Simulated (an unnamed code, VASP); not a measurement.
## Two plane-wave programs on MgSe

```
CELL_PARAMETERS angstrom
3.42987 0.00000 0.00000
0.00000 3.42987 0.00000
0.00000 0.00000 3.42987
ATOMIC_POSITIONS crystal
Mg 0.00000 0.00000 0.00000
Se 0.50000 0.50000 0.50000
```

The cell was built by a generator and needn't be a form met in nature.

Alike in both runs: task single point; functional PBE; k mesh 6 × 6 × 6; occupations fermi-dirac, width 0.02 eV; no spin polarisation.

|  | VASP | unnamed code |
| --- | --- | --- |
| version | VASP 6.6.1 | unnamed code |
| potentials or method | VASP PAW PBE potentials, release 64 (Mg, Se) | plane waves, PAW |
| plane-wave cutoff (eV) | 520 | 420 |
| valence electrons in the cell | 8 | 26 |

|  | VASP | unnamed code | unnamed code less VASP |
| --- | --- | --- | --- |
| pressure (GPa) | 1.1 | 1.2 | +0.12 |

The two sets of potentials don't hold the same shells in valence.

Time and hardware:

|  | VASP | unnamed code |
| --- | --- | --- |
| wall time | not given | 0.49 s |
| run on | 1 core | 4 threads |
| processor | Intel Xeon 6975P-C (Granite Rapids) | Arm Neoverse V1 |
| launch command | `mpirun -np 1 vasp_std > vasp.out` | `dft run input.yaml --threads 4 --pin off --max-ram 3686MiB --backend cpu --events-out ev --progress --plain --runs-dir out` |

Each time is that of a single run on a shared host, so it is rough. A time includes anything else that the run computed. The unnamed code was a development build.
